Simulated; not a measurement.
Method: DFT PBE, scalar-relativistic, plane waves, PAW. Settings of the last relaxation (8-atom cell): 420 eV, 8×8×4 k points, Gaussian smearing of 0.10 eV, no spin polarisation.

Formation energies are uncorrected and count from the elements' standard states at the same level.

**Question.** Suggest a trial structure for a tetragonal metal that holds Sb and 2 more elements, with a formation energy near −0.17 eV/atom and about 30 Å³ per atom, in a cell of 8 atoms.

**Answer.** AlGa3Sb4, space group P-4m2 (No. 115). Around Al lie 4 Sb at 2.69 Å; around Ga on a site of symmetry 2mm lie 4 Sb at 2.69 Å; Ga on a site of symmetry -4m2 is surrounded by 4 Sb at 2.69 Å; Sb on its first site has 2 Al at 2.69 Å and 2 Ga at 2.69 Å; 1 more site not described.

```cif
data_structure
_symmetry_space_group_name_H-M 'P-4m2'
_symmetry_Int_Tables_number 115
_cell_length_a 4.3983
_cell_length_b 4.3983
_cell_length_c 12.4214
_cell_angle_alpha 90.000
_cell_angle_beta 90.000
_cell_angle_gamma 90.000
_cell_volume 240.29
loop_
_atom_site_label
_atom_site_type_symbol
_atom_site_symmetry_multiplicity
_atom_site_Wyckoff_symbol
_atom_site_fract_x
_atom_site_fract_y
_atom_site_fract_z
_atom_site_occupancy
Al1 Al 1 c 0.50000 0.50000 0.50000 1
Ga1 Ga 2 e 0.00000 0.00000 0.75043 1
Ga2 Ga 1 b 0.50000 0.50000 0.00000 1
Sb1 Sb 2 g 0.50000 0.00000 0.62521 1
Sb2 Sb 2 g 0.00000 0.50000 0.87519 1
```

The volume per atom is 30.04 Å³. The density is 5.00 g/cm³, the energy over the elements is −0.17 eV/atom and the gap on the 8×8×4 mesh of the 8-atom cell is 0.05 eV by band count, less than the smearing, so the run treats it as a metal.

The structure comes from a generated guess, relaxed at this level; another structure or a mixture of phases may lie lower. Other answers may fit too; this one was computed.

Spin–orbit coupling, which can matter for Sb, is left out. A structure relaxed within its symmetry needn't be a true minimum.

Wall times with 8 atoms in the input, where recorded: PBE single point, 21 s; PBE cell relaxation (2 runs), 2.2 to 6.2 min each. They ran on one thread of Intel Xeon Platinum 8259CL (Skylake/Cascade Lake). Launch command: `dft run input.yaml --threads 1 --pin off --max-ram 2560MiB --backend cpu --events-out ev --progress --plain --runs-dir out`. This isn't a like-for-like benchmark. The hosts were shared with other jobs. The program was a development build.
